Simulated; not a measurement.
input.yaml

```yaml
crystal:
  lattice:
    - [2.6043897618, 0.0, 0.0]
    - [0.0, 2.6043897618, 0.0]
    - [0.0, 0.0, 3.5231698705]
  atoms:
    - { symbol: Mn, position: [0.0, 1.0, 0.0], spin: 1.908 }
    - { symbol: Mn, position: [0.5, 0.5, 0.5], spin: -1.908 }
hamiltonian:
  xc: blyp
  pseudopotentials:
    kind: paw
    paw:
      Mn: "pseudopotentials/Mn.paw"
basis:
  ecutwfc: 420
  fft_grid_basis: typed
kpoints:
  mp_grid: { grid: [14, 14, 10], shift: [0, 0, 0] }
magnetization:
  spin_polarized: true
scf:
  occupations: { method: fermi_dirac, width: 0.05 }
  lower_state_search: "off"
output:
  stress: true
```

Output

```
Engine: dft, x86_64-unknown-linux-gnu
Pseudopotentials: kind: paw
Pseudopotential: Mn, paw, valence charge 15, recommended cutoff 420 eV (normal) 
Functional definition: BLYP
  parameter beta = 0.0042
  parameter a = 0.04918
  parameter b = 0.132
  parameter c = 0.2533
  parameter d = 0.349
  exchange = b88_x(beta = beta)
  correlation = lyp_c(a = a, b = b, c = c, d = d)
Crystal: 2 atoms, lattice volume = 23.897 Å³
Basis set: ecut = 420 eV, 487 PW (Γ), exchange–correlation on 36×36×48 points (8 copies of the dense FFT grid, shifted against one another)
Bands: 21, of which v1, the nominal top of the filled ones, is band 15 counted from 1 (14 counted from 0)
Symmetry: 16 space group operations
Space group: P4/mmm (ITA 123), of the structure as read, at distance tolerance 2.9e-5 Å
Magnetic group: BNS 123.350 (UNI 1010), of the structure as read, at distance tolerance 2.9e-5 Å
k-points: 216 of 1960
Non-local potential: Mn, projectors of the file, l = 0: 3, l = 1: 2, l = 2: 3, l = 3: 1
PAW form: soft (Blöchl's): semilocal exchange-correlation on the pseudo side does not see the compensation charge
PAW frozen core: Mn, regenerated for the run's functional, and the local potential with it (the file was generated under x = pbe(κ = 0.804, μ = 0.2195149727645171), c = pbe(β = 0.06672455060314922))
PAW one-centre angular grid: Mn, 590 points (default); XC on 64 Gauss nodes
Initial density: superposition of atomic densities (chi_scale 0.1, normalization cell)
Starting moments: Σ|m| = 3.816 μB on 2 of 2 sites
Starting magnetic order: antiferromagnet; a translation exchanges its spin sublattices: spin-degenerate at every k-point
Initial wavefunctions: pseudopotential atomic-orbital guess
Functional: x = b88, c = lyp
SCF iter   1: F=—  HF=-7812.214439 eV  |F-HF|=—  |Δ(HF+E_count)|=         —  Δρ=4.37e-2 (↑4.37e-2 ↓4.37e-2)  dr2=9.45e-1  dr2_m=1.07e-1  M=0.000 μB ∫|m|=3.393 μB  β_m=1.00  ethr=3.10e-3  ⟨swp⟩=3.6  Hψ=16349  notcnv=0
SCF iter   2: F=—  HF=-7812.140358 eV  |F-HF|=—  |Δ(HF+E_count)|=   7.41e-2  Δρ=1.88e-2 (↑1.88e-2 ↓1.88e-2)  dr2=1.36e-1  dr2_m=3.27e-2  M=0.000 μB ∫|m|=3.622 μB  β_m=1.00  ethr=3.10e-3  ⟨swp⟩=2.0  Hψ=7439  notcnv=0  defer=38
SCF iter   3: F=—  HF=-7812.080860 eV  |F-HF|=—  |Δ(HF+E_count)|=   5.95e-2  Δρ=9.06e-3 (↑9.06e-3 ↓9.06e-3)  dr2=8.71e-3  dr2_m=1.17e-2  M=0.000 μB ∫|m|=3.754 μB  β_m=1.00  ethr=4.55e-4  ⟨swp⟩=2.0  Hψ=7044  notcnv=0  defer=38
SCF iter   4: F=—  HF=-7812.085362 eV  |F-HF|=—  |Δ(HF+E_count)|=   4.50e-3  Δρ=2.59e-3 (↑2.59e-3 ↓2.59e-3)  dr2=2.33e-4  dr2_m=1.29e-3  M=0.000 μB ∫|m|=3.806 μB  β_m=1.00  ethr=2.90e-5  ⟨swp⟩=2.6  Hψ=9668  notcnv=0  defer=38
SCF iter   5: F=—  HF=-7812.100645 eV  |F-HF|=—  |Δ(HF+E_count)|=   1.53e-2  Δρ=2.30e-3 (↑2.30e-3 ↓2.30e-3)  dr2=6.80e-4  dr2_m=9.32e-4  M=0.000 μB ∫|m|=3.844 μB  β_m=0.30  ethr=7.75e-7  ⟨swp⟩=2.0  Hψ=8421  notcnv=0  defer=38
Mixer restart at iter 5: flushing history
spin-set hold released at iteration 5 (site moments contracting): the magnetisation degrees of freedom join the quasi-Newton model from the next iteration; the mixer history was flushed
SCF iter   6: F=—  HF=-7812.112346 eV  |F-HF|=—  |Δ(HF+E_count)|=   1.17e-2  Δρ=2.47e-3 (↑2.47e-3 ↓2.47e-3)  dr2=1.39e-4  dr2_m=1.29e-3  M=0.000 μB ∫|m|=3.861 μB  β_m=0.65  ethr=7.75e-7  ⟨swp⟩=2.0  Hψ=8369  notcnv=0  defer=38
SCF iter   7: F=—  HF=-7812.126317 eV  |F-HF|=—  |Δ(HF+E_count)|=   1.40e-2  Δρ=3.52e-3 (↑3.52e-3 ↓3.52e-3)  dr2=1.56e-3  dr2_m=2.17e-3  M=0.000 μB ∫|m|=3.943 μB  β_m=0.82  ethr=4.63e-7  ⟨swp⟩=2.5  Hψ=9263  notcnv=0  defer=38
SCF iter   8: F=—  HF=-7812.127312 eV  |F-HF|=—  |Δ(HF+E_count)|=   9.95e-4  Δρ=2.59e-3 (↑2.59e-3 ↓2.59e-3)  dr2=3.74e-3  dr2_m=1.77e-4  M=0.000 μB ∫|m|=3.960 μB  β_m=0.75  ethr=4.63e-7  ⟨swp⟩=2.8  Hψ=10318  notcnv=0  defer=41
SCF iter   9: F=—  HF=-7812.126693 eV  |F-HF|=—  |Δ(HF+E_count)|=   6.19e-4  Δρ=8.54e-4 (↑8.54e-4 ↓8.54e-4)  dr2=2.21e-4  dr2_m=7.35e-5  M=0.000 μB ∫|m|=3.995 μB  β_m=0.85  ethr=4.63e-7  ⟨swp⟩=2.2  Hψ=9058  notcnv=0  defer=41
SCF iter  10: F=—  HF=-7812.126695 eV  |F-HF|=—  |Δ(HF+E_count)|=   1.68e-6  Δρ=2.81e-4 (↑2.81e-4 ↓2.81e-4)  dr2=1.20e-5  dr2_m=8.03e-6  M=0.000 μB ∫|m|=4.015 μB  β_m=0.77  ethr=4.63e-7  ⟨swp⟩=2.1  Hψ=6538  notcnv=0  defer=41
SCF iter  11: F=—  HF=-7812.126695 eV  |F-HF|=—  |Δ(HF+E_count)|=   5.80e-7  Δρ=5.85e-5 (↑5.85e-5 ↓5.85e-5)  dr2=1.61e-7  dr2_m=6.46e-7  M=0.000 μB ∫|m|=4.020 μB  β_m=0.88  ethr=4.01e-8  ⟨swp⟩=2.5  Hψ=7150  notcnv=0  defer=41
SCF iter  12: F=-7812.126696 eV  HF=-7812.126696 eV  |F-HF|=5.45e-9  |Δ(HF+E_count)|=   8.65e-7  Δρ=6.82e-6 (↑6.82e-6 ↓6.82e-6)  dr2=9.42e-10  dr2_m=9.22e-9  M=0.000 μB ∫|m|=4.021 μB  ethr=3.33e-10  ⟨swp⟩=4.1  Hψ=15192  notcnv=0
SCF 1 converged in 12 iterations: F = -7812.126696 eV  dr2 = 9.42e-10
SCF converged after 12 iterations
Magnetization: 0.0000 μB (15.0000 up, 15.0000 down)
Absolute magnetization: 4.0214 μB (∫|ρ↑−ρ↓|)
Spin contamination: 1.4140 ħ² per cell (⟨S²⟩ above its minimum at these occupations)
Per-site moments (μB) at R_I (Å): [(1.9222519950713568, 1.05123619939402), (-1.9222519950713568, 1.05123619939402)]
Free energy (F): -7812.126696 eV
Harris-Foulkes:  -7812.126696 eV  (|F-HF|=5.45e-9)
Internal energy: -7812.106283 eV  (E = F + TS)
E sigma→0 (E₀):  -7812.116490 eV
Entropy (-TS):   -0.020414 eV (-10.207 meV/atom)
Fermi energy:    18.489979 eV
--- Per-component energies (eV) ---
  E_band       = -363.221805
  E_kinetic    = 612.281589
  E_local      = -3360.328837  (includes V_loc(G=0)·N_el)
  E_nonlocal   = 477.512709
  E_hartree    = 1392.902427
  E_xc         = -225.662865
  E_vxc        = -288.353642  (∫ρ·V_xc dr)
  E_paw        = -2615.674341  (= ΣΔE_a)
  E_vpaw       = -590.138348  (= ΣTr[D̂ρ^β])
  E_aug_tail   = -0.000019  (compensation charges beyond the density's cutoff)
  E_ewald      = -4093.161709
  E_core_change = 0.024765  (= ΣΔE_core)
  E_smearing   = -0.020414  (= −TS)
  E_closure    = -0.000000  (closes the sum)
  Σ components = -7812.126696   (vs F -7812.126696, Δ=0.00e0)
--- Stress (GPa, compression-positive) ---
        0.574748      -0.000000       0.000000
       -0.000000       0.574748      -0.000000
        0.000000      -0.000000      -0.249111
  P = ⅓ Tr σ = 0.3001 GPa (3.001 kbar)
```

Launched by

```sh
dft run input.yaml --threads 2 --pin off --max-ram 5120MiB --backend cpu --events-out ev --progress --plain --runs-dir out
```

On 2 threads of Intel(R) Xeon(R) 6975P-C (Granite Rapids) (shared host) this took about 2.8 s of wall time and 5 s of CPU time.
